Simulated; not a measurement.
# Polymorphs of Al3GaIr

Level of theory: DFT PBE, scalar-relativistic, plane waves, PAW. Settings: cutoff 420 eV, Γ-centred meshes spaced at most about 0.3 Å⁻¹, and about 0.25 Å⁻¹ or finer for metals (2π included), Gaussian smearing. No spin polarisation.

Formation energies are uncorrected and refer to the elements' standard structures at the same level.

All energies are static (0 K, no zero-point motion). The comparison covers the computed candidates alone. These runs have no spin–orbit coupling, which can matter for Ir.

Invented guesses were relaxed alike, and ends that match in structure were merged. ΔE counts from the first row. Coordination counts all near atoms (those within 1.25 times the shortest distance at each site; a plus sign parts nearer from farther groups; a slash parts the counts of unlike sites). The ends were matched against large subsets of the Crystallography Open Database and the Materials Project, so a missing match doesn't prove that a structure is unreported.

```tsv
#	reached from	type and space group	atoms	Å³/atom	coordination	ΔE (meV/atom)	gap on mesh (eV)	in databases
1	a relaxed cell, shaken at random and relaxed again	Cm (No. 8)	5	16.9	Al 6+3/10/11, Ga 10, Ir 10	0	0.00	no match
2	Mg3BiSb type (P3m1)	P3m1 (No. 156)	5	16.7	Al 8/3+6/11, Ga 11, Ir 11	62	0.00	no match
3	Lu3PbC type (Pm-3m)	antiperovskite, Pm-3m (No. 221)	5	21.7	Al 2, Ga 12+8, Ir 6	289	0.00	no match
4	random cell	P4/mmm (No. 123)	5	21.9	Al 2/12+8, Ga 2, Ir 6	430	0.00	no match
5	random cell	P4/mmm (No. 123)	5	18.0	Al 4+2/6, Ga 4, Ir 8+4	516	0.00	no match
6	KMgF3 type (Pm-3m)	antiperovskite, Pm-3m (No. 221)	5	19.3	Al 2, Ga 6, Ir 12+8	1348	0.00	no match
```

The lowest: Space group Cm (No. 8), monoclinic, a = 8.100 Å, b = 4.082 Å, c = 5.146 Å, β = 96.0°. Al on its first site has 3 Ir at 2.51–2.59 Å, 1 Ga at 2.60 Å, 2 Al at 2.74 Å, 2 Ga at 3.03 Å and 3 Al at 3.06–3.14 Å; Al on its second site is surrounded by 1 Ir at 2.55 Å, 3 Ga at 2.65–2.76 Å, 1 Ir at 2.75 Å and 5 Al at 2.91–3.14 Å; Al on its third site is surrounded by 1 Ga at 2.50 Å, 2 Ir at 2.58 Å, 1 Ga at 2.68 Å, 2 Al at 2.74 Å, 4 Al at 2.91–3.06 Å and 1 Ir at 3.01 Å; around Ga lie 6 Al at 2.50–2.76 Å, 2 Ir at 2.69 Å and 2 Al at 3.03 Å; around Ir lie 6 Al at 2.51–2.59 Å, 2 Ga at 2.69 Å, 1 Al at 2.75 Å and 1 Al at 3.01 Å. Its energy over the elements is −0.41 eV/atom. It lies below the elements, which doesn't yet make it stable against other compounds or structures. An observed structure of this formula, if there is one, may be missing.

```
Al Ga Ir
1.0
     4.04998   -2.04110    0.00000
     4.04998    2.04110    0.00000
    -0.54174    0.00000    5.11776
Al Ga Ir
3 1 1
Direct
  0.98398 0.98398 0.07841
  0.37298 0.37298 0.63056
  0.65843 0.65843 0.33272
  0.69045 0.69045 0.82066
  0.29509 0.29509 0.13765
```

The second: Space group P3m1 (No. 156), trigonal, a = 4.329 Å, c = 5.146 Å. Around Al on its first site lie 3 Ir at 2.50 Å, 3 Al at 2.80 Å and 3 Ga at 2.85 Å; Al on its second site is surrounded by 2 Ir at 2.53–2.61 Å, 3 Ga at 2.73 Å and 3 Al at 2.87 Å; Ga has 8 Al at 2.51–2.85 Å and 3 Ir at 2.92 Å; Ir is surrounded by 8 Al at 2.50–2.74 Å and 3 Ga at 2.92 Å; 1 more site not described. Counting all near atoms, the first has Al 6+3/10/11, Ga 10, Ir 10 and the second has Al 8/3+6/11, Ga 11, Ir 11. Shaken at random and relaxed again, row 2 falls into row 1, 62 meV/atom lower, so it is a saddle point or a shallow minimum. Cells without such a test can be saddle points. Some types were kept out of the candidates beforehand, so the set may lack a known form.
